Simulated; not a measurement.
Theory: DFT PBE, scalar-relativistic, plane waves, PAW. All cells share a 420 eV cutoff and Γ-centred k meshes spaced at most about 0.3 Å⁻¹ (about 0.25 or finer for metals, 2π included). No spin polarisation.

Each guess is relaxed in cell and atoms at zero pressure, on a coarse mesh first where it starts far from rest and then on a converged one. The steps can't lower the symmetry of the start, but it can rise. Energies are static (0 K, no zero-point motion).

Two unrelaxed guesses for Si₃BTe₂:

Guess 1.

```yaml
crystal:
  lattice:
    - [3.59856, 0.00000, 0.00000]
    - [0.00000, 3.59856, 0.00000]
    - [0.00000, 0.00000, 11.39488]
  atoms:
    - { symbol: Si, position: [0.50000, 0.50000, 0.17872] }
    - { symbol: Si, position: [0.50000, 0.50000, 0.50000] }
    - { symbol: Si, position: [0.50000, 0.50000, 0.82128] }
    - { symbol: B, position: [0.00000, 0.00000, 0.00000] }
    - { symbol: Te, position: [0.00000, 0.00000, 0.33344] }
    - { symbol: Te, position: [0.00000, 0.00000, 0.66656] }
```

Guess 2.

```yaml
crystal:
  lattice:
    - [5.06695, 0.00000, 0.00000]
    - [-2.53347, 4.38810, 0.00000]
    - [0.00000, 0.00000, 8.49303]
  atoms:
    - { symbol: Si, position: [0.00000, 0.00000, 0.00000] }
    - { symbol: Si, position: [0.33333, 0.66667, 0.79390] }
    - { symbol: Si, position: [0.33333, 0.66667, 0.20610] }
    - { symbol: B, position: [0.66667, 0.33333, 0.50000] }
    - { symbol: Te, position: [0.33333, 0.66667, 0.50000] }
    - { symbol: Te, position: [0.00000, 0.00000, 0.50000] }
```

**Question.** Do they relax into the same structure? If not, which is lower?

**Answer.** No. Guess 1 ends lower, by 0.69 eV/atom. Guess 1: P4/mmm at 24.6 Å³/atom → P4/mmm at 20.0 Å³/atom; Guess 2: P-6m2 at 31.5 Å³/atom → P-6m2 at 27.1 Å³/atom. Counting all near atoms (for each partner element, those within 1.25 times its shortest distance or 1.15 times the sum of covalent radii, where it is the nearest in units of that sum or under 1.3; a plus sign parts groups by distance over the sum of covalent radii; the shortest distance is added where it exceeds 1.18 times the sum of covalent radii; a slash parts the counts of unlike sites), the end of guess 1 has Si 1+4/8 from 3.2 Å, B 8 from 2.4 Å, Te 4+4+4 and the end of guess 2 has Si 2/6 from 3.0 Å, B 6 from 2.8 Å, Te 3+3/5+3. The end of guess 1 and the end of guess 2 both hold Si–Si pairs and Te–Te nets. End of guess 1. Conventional cell: a = 2.991 Å, c = 13.384 Å. Si on a site of symmetry 4mm has 1 Si at 2.35 Å, 4 B at 2.42 Å and 4 Si at 2.99 Å; around B lie 8 Si at 2.42 Å and 4 B at 2.99 Å; Te is surrounded by 4 Te at 2.99 Å and 4 Si at 3.17 Å; 1 more site not described. End of guess 2. Conventional cell: a = 4.894 Å, c = 7.842 Å. Around Si on a site of symmetry -6m2 lie 6 Si at 3.04 Å; around B lie 6 Te at 2.83 Å; around Te on its first site lie 2 Si at 2.80 Å, 3 B at 2.83 Å and 3 Te at 2.83 Å; 2 more sites not described.

Ends held by symmetry can be saddle points. Neither end is the lowest form computed: that has space group Pmm2 (No. 25) and lies 0.77 eV/atom below the better end. Even the lowest of the cells shown lies +0.82 eV/atom against the elements. Weakly bound directions are ill-defined at this level, which has no dispersion term (P4/mmm), and this can change margins and order among such cells. These runs have no spin–orbit coupling, which can matter for Te. In P4/mmm, P-6m2 an odd number of electrons in the primitive cell allows no gap without spin; a larger cell or a magnetic state could open one. Some candidate types were left out of the draw beforehand, so a known form may be missing.
